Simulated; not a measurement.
Method: DFT PBE, scalar-relativistic, plane waves, PAW. Settings: cutoff 420 eV, Γ-centred meshes spaced at most about 0.3 Å⁻¹, and about 0.25 Å⁻¹ or finer for metals (2π included), Gaussian smearing. No spin polarisation.

Temperature and zero-point effects are left out.

Problem. Which of these relaxed structures of SrGe₂Mo₂ is the lowest in energy?
A.

```
CELL_PARAMETERS angstrom
3.41697 0.00000 0.00000
0.00000 3.41697 0.00000
0.00000 0.00000 9.05076
ATOMIC_POSITIONS crystal
Sr 0.00000 0.00000 0.00000
Ge 0.50000 0.50000 0.26316
Ge 0.50000 0.50000 0.73684
Mo 0.00000 0.00000 0.62129
Mo 0.00000 0.00000 0.37871
```

B.

```
CELL_PARAMETERS angstrom
4.67641 0.00000 0.00000
0.00000 4.67641 0.00000
0.00000 0.00000 4.91534
ATOMIC_POSITIONS crystal
Sr 0.00000 0.00000 0.00000
Ge 0.00000 0.50000 0.50000
Ge 0.50000 0.00000 0.50000
Mo 0.50000 0.50000 0.22033
Mo 0.50000 0.50000 0.77967
```

C.

```
CELL_PARAMETERS angstrom
3.64667 0.00000 0.00000
0.00000 3.64667 0.00000
0.00000 0.00000 10.32633
ATOMIC_POSITIONS crystal
Sr 0.50000 0.50000 0.50000
Ge 0.50000 0.50000 0.80345
Ge 0.50000 0.50000 0.19655
Mo 0.50000 0.00000 0.00000
Mo 0.00000 0.50000 0.00000
```

Solution. A. The next of these, B, lies 44 meV/atom higher. Forms: A P4/mmm; B P4/mmm; C P4/mmm. Counting Ge atoms around Mo and Sr (those within 1.25 times the shortest such distance or 1.15 times the sum of covalent radii, 1.27 where that leaves under three): A has Sr 8, Mo 4; B has Sr 8, Mo 4; C has Sr 2, Mo 4. All come from invented guesses. Even the lowest of the cells shown lies +0.07 eV/atom against the elements.

Cells relaxed within their symmetry can be saddle points. Some types were kept out of the candidates beforehand, so the set may lack a known form.
